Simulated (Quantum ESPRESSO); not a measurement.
Al2P:

```xyz
3
Lattice="2.5210 -1.6958 0.0000 2.5210 1.6958 0.0000 -0.4833 0.0000 5.0189" Properties=species:S:1:pos:R:3 pbc="T T T"
Al    3.4191    0.0000    3.7642
Al    1.1397    0.0000    1.2547
P     2.5210    0.0000    0.0000
```

The cell was built by a generator and needn't be a form met in nature.

| Quantity | Value |
| --- | --- |
| Program | Quantum ESPRESSO 7.5 |
| Task | energy-loss spectrum |
| Functional | PBEsol |
| Potentials or basis | PseudoDojo 0.4 SR PBEsol stringent |
| Cutoff | 599 eV |
| Density cutoff | 2395 eV |
| k mesh | 9 × 9 × 6 |
| Occupations | cold, width 0.272 eV |
| Spin | no spin polarisation |
| Iterations | 400 |
| Mixing beta | 0.5 |
| Most SCF iterations | 120 |
| SCF threshold | 6e-10 Ry |
| Mixing mode | local-TF |

Loss function by the Lanczos method: adiabatic TDDFT, q = (0.462, 0.462, 0.462) Å⁻¹, 400 iterations, broadening 0.27 eV, up to 40 eV.

Where does the loss function peak?

The main peak lies at 20.0 eV with height 3.48.

Energy-loss function at q = [0.46188, 0.46188, 0.46188] (Å⁻¹, cartesian):
```
energy (eV)   loss
        0.0  0.000
        1.8  0.011
        3.4  0.064
        5.2  0.112
        7.0  0.170
        8.6  0.173
       10.4  0.200
       12.2  0.317
       13.8  0.492
       15.6  0.938
       17.4  1.760
       19.0  2.971
       20.8  2.987
       22.4  1.661
       24.2  0.790
       26.0  0.415
       27.6  0.287
       29.4  0.198
       31.2  0.140
       32.8  0.099
       34.6  0.064
       36.4  0.049
       38.0  0.045
       39.8  0.041
```

Spectra converge slowly with the k mesh, and this one (9 × 9 × 6) leaves small humps uncertain. From two thirds of the Lanczos chain to all of it the curve moves by up to 4 % of its peak.

Run time: the Quantum ESPRESSO run behind this (3 atoms in its input) took 52 min of wall time on one thread of Intel Xeon at 2.5 GHz (Skylake/Cascade Lake). The host was shared with other jobs, which can slow a run.
